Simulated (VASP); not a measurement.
# Au: relaxation of the cell

Au, Fm-3m (no. 225), 1 atom in the cell. PBE, spin-orbit coupling; PAW potentials Au (PBE set).

The cell is changed on purpose: volume scaled by 1.02.

What the run is for: cell; Relaxation passes: 3.

## Input

INCAR.step1:
```
ALGO = Normal ; EDIFF = 1E-7
EDIFFG = -0.002 ; ENCUT = 650
GGA = PE ; GGA_COMPAT = False
IBRION = 2 ; ISIF = 3
ISMEAR = 1 ; KPAR = 2
LASPH = True ; LCHARG = False
LMAXMIX = 4 ; LORBIT = 11
LREAL = False ; LSORBIT = True
LWAVE = False ; MAGMOM = 0 0 0
NELM = 200 ; NELMIN = 4
NSW = 80 ; POTIM = 0.5
PREC = Accurate ; SIGMA = 0.05
```

INCAR.step4, as INCAR.step1 but for:
```
- EDIFFG = -0.002
- IBRION = 2
- ISIF = 3
- NELMIN = 4
- NSW = 80
- POTIM = 0.5
+ ISIF = 2
```

KPOINTS:
```
Automatic mesh
0
Gamma
  15 15 15
  0 0 0
```

POSCAR.step1:
```
Au
1.0
    0.0000000000      2.0484772140      2.0484772140
    2.0484772140      0.0000000000      2.0484772140
    2.0484772140      2.0484772140      0.0000000000
Au
1
Direct
    0.0000000000      0.0000000000      0.0000000000
```

Commands (each step's output is kept before the next begins):
```
cat potpaw_PBE.64/Au/POTCAR > POTCAR
cp INCAR.step1 INCAR
cp POSCAR.step1 POSCAR
mpirun -np 2 vasp_ncl > vasp.out
cp CONTCAR POSCAR
mpirun -np 2 vasp_ncl > vasp.out
cp CONTCAR POSCAR
mpirun -np 2 vasp_ncl > vasp.out
cp CONTCAR POSCAR
cp INCAR.step4 INCAR
mpirun -np 2 vasp_ncl > vasp.out
```

## Result

- Volume (A^3): 17.811
- Pressure left (GPa): 0.02
- Ionic steps: 18
- SCF steps in all: 125

Ionic steps, the passes one after another, each with its plane waves set up anew:

| Step | Energy (eV) | Volume (A^3/atom) | Pressure (GPa) | SCF steps |
|---|---|---|---|---|
| 1 | -3.49357 | 17.1919 | 5.57 | 13 |
| 2 | -3.48513 | 18.7221 | -6.25 | 10 |
| 3 | -3.50392 | 17.8175 | -0.04 | 9 |
| 4 | -3.50392 | 17.8048 | 0.06 | 6 |
| 5 | -3.50392 | 17.8050 | 0.06 | 4 |
| 6 | -3.50392 | 17.8054 | 0.05 | 4 |
| 7 | -3.50392 | 17.8054 | 0.05 | 4 |
| 8 | -3.50392 | 17.8054 | 0.05 | 4 |
| 9 | -3.50392 | 17.8055 | 0.05 | 4 |
| 10 | -3.50392 | 17.8055 | 0.05 | 4 |
| 11 | -3.50392 | 17.8056 | 0.05 | 4 |
| 12 | -3.50392 | 17.8057 | 0.05 | 4 |
| 13 | -3.50392 | 17.8061 | 0.05 | 4 |
| 14 | -3.50392 | 17.8067 | 0.04 | 4 |
| 15 | -3.50392 | 17.8080 | 0.03 | 4 |
| 16 | -3.50392 | 17.8105 | 0.01 | 4 |
| 17 | -3.50393 | 17.8105 | 0.02 | 13 |
| 18 | -3.50393 | 17.8105 | 0.02 | 13 |

The volume after each pass is 17.8105, 17.8105, 17.8105 A^3/atom.

VASP 6.6.1 took 291 s on 2 cores (AMD EPYC 7R13 (Zen 3)), a shared host.
